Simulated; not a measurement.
An input:

```yaml
crystal:
  lattice:
    - [4.4706095856, 0.0, 0.0]
    - [0.0, 4.4706095856, 0.0]
    - [0.0, 0.0, 4.4706095856]
  atoms:
    - { symbol: Cu, position: [0.0, 0.0, 1.0] }
    - { symbol: Cu, position: [0.5, 0.5, 0.5] }
    - { symbol: Cu, position: [0.25, 1.0, 0.5] }
    - { symbol: Cu, position: [0.75, 0.0, 0.5] }
    - { symbol: Cu, position: [0.5, 0.25, 1.0] }
    - { symbol: Cu, position: [0.5, 0.75, 1.0] }
    - { symbol: Cu, position: [1.0, 0.5, 0.25] }
    - { symbol: Cu, position: [1.0, 0.5, 0.75] }
hamiltonian:
  xc: lda
  pseudopotentials:
    kind: paw
    paw:
      Cu: "pseudopotentials/Cu.paw"
basis:
  ecutwfc: 420
  fft_grid_basis: typed
kpoints:
  mp_grid: { grid: [8, 8, 8], shift: [0, 0, 0] }
magnetization:
  spin_polarized: false
scf:
  occupations: { method: fermi_dirac, width: 0.1 }
```

Terminal output

```
Warning: the record states the generating functional pbe (its physics header spells it `PBE`), which answers neither for hamiltonian.xc's functional nor for the lda family's — results may be inconsistent (PPs are generated against a specific XC)
Engine: dft, x86_64-unknown-linux-gnu
Pseudopotentials: kind: paw
Pseudopotential: Cu, paw, valence charge 19, recommended cutoff 420 eV (normal) 
Functional definition: SPW92
  exchange = slater_x
  correlation = pw_c
Crystal: 8 atoms, lattice volume = 89.351 Å³
Basis set: ecut = 420 eV, 1743 PW (Γ)
Bands: 85, of which v1, the nominal top of the filled ones, is band 76 counted from 1 (75 counted from 0)
Symmetry: 48 space group operations
Space group: Pm-3n (ITA 223), of the structure as read, at distance tolerance 4.5e-5 Å
k-points: 35 of 512
Non-local potential: Cu, projectors of the file, l = 0: 3, l = 1: 2, l = 2: 3, l = 3: 1
PAW form: soft (Blöchl's): semilocal exchange-correlation on the pseudo side does not see the compensation charge
PAW frozen core: Cu, regenerated for the run's functional, and the local potential with it (the file was generated under x = pbe(κ = 0.804, μ = 0.2195149727645171), c = pbe(β = 0.06672455060314922))
PAW one-centre angular grid: Cu, 590 points (default); XC on 64 Gauss nodes
Initial density: superposition of atomic densities (neutral atoms: chi_scale 0, normalization atom), corrected by the library's trained network
Initial wavefunctions: pseudopotential atomic-orbital guess
Functional: x = slater, c = lda
SCF iter   1: F=—  HF=-52444.894846 eV  |F-HF|=—  |Δ(HF+E_count)|=         —  Δρ=2.22e-2  dr2=1.90e-1  ethr=1.77e-3  ⟨swp⟩=4.7  Hψ=8787  notcnv=0  defer=30
SCF iter   2: F=—  HF=-52444.845618 eV  |F-HF|=—  |Δ(HF+E_count)|=   4.92e-2  Δρ=2.14e-3  dr2=1.43e-3  ethr=1.25e-4  ⟨swp⟩=2.0  Hψ=5291  notcnv=0  defer=58
SCF iter   3: F=—  HF=-52444.843719 eV  |F-HF|=—  |Δ(HF+E_count)|=   1.90e-3  Δρ=2.50e-3  dr2=1.88e-3  ethr=9.41e-7  ⟨swp⟩=2.0  Hψ=5407  notcnv=0  defer=58
SCF iter   4: F=—  HF=-52444.843066 eV  |F-HF|=—  |Δ(HF+E_count)|=   6.52e-4  Δρ=4.69e-4  dr2=7.73e-5  ethr=9.41e-7  ⟨swp⟩=2.8  Hψ=4453  notcnv=0  defer=58
SCF iter   5: F=—  HF=-52444.843052 eV  |F-HF|=—  |Δ(HF+E_count)|=   1.40e-5  Δρ=1.95e-4  dr2=2.20e-5  ethr=5.08e-8  ⟨swp⟩=2.0  Hψ=4392  notcnv=0  defer=58
SCF iter   6: F=—  HF=-52444.843050 eV  |F-HF|=—  |Δ(HF+E_count)|=   2.61e-6  Δρ=1.46e-4  dr2=1.30e-5  ethr=1.45e-8  ⟨swp⟩=2.0  Hψ=5579  notcnv=0  defer=58
SCF iter   7: F=—  HF=-52444.843047 eV  |F-HF|=—  |Δ(HF+E_count)|=   2.43e-6  Δρ=4.92e-5  dr2=1.58e-6  ethr=8.53e-9  ⟨swp⟩=2.1  Hψ=4006  notcnv=0  defer=58
SCF iter   8: F=-52444.843046 eV  HF=-52444.843047 eV  |F-HF|=1.45e-7  |Δ(HF+E_count)|=   5.35e-7  Δρ=1.10e-5  dr2=9.61e-8  ethr=6.58e-11  ⟨swp⟩=2.0  Hψ=8861  notcnv=0
SCF 1 converged in 8 iterations: F = -52444.843046 eV  dr2 = 9.61e-8
SCF converged after 8 iterations
Free energy (F): -52444.843046 eV
Harris-Foulkes:  -52444.843047 eV  (|F-HF|=1.45e-7)
Internal energy: -52444.760414 eV  (E = F + TS)
E sigma→0 (E₀):  -52444.801730 eV
Entropy (-TS):   -0.082633 eV (-10.329 meV/atom)
Fermi energy:    17.659295 eV
--- Per-component energies (eV) ---
  E_band       = -2746.662349
  E_kinetic    = 2411.638547
  E_local      = -31723.070816  (includes V_loc(G=0)·N_el)
  E_nonlocal   = 3153.768587
  E_hartree    = 13977.120009
  E_xc         = -717.377725
  E_vxc        = -930.467456  (∫ρ·V_xc dr)
  E_paw        = -12744.257461  (= ΣΔE_a)
  E_vpaw       = -3612.772817  (= ΣTr[D̂ρ^β])
  E_aug_tail   = 0.002018  (compensation charges beyond the density's cutoff)
  E_ewald      = -26806.180853
  E_core_change = 3.597281  (= ΣΔE_core)
  E_smearing   = -0.082633  (= −TS)
  E_closure    = -0.000000  (closes the sum)
  Σ components = -52444.843046   (vs F -52444.843046, Δ=0.00e0)
```

Cost: the run behind this (8 atoms in its input) took 8.6 s (wall time) on 2 threads (processor not recorded). The program was a development build.
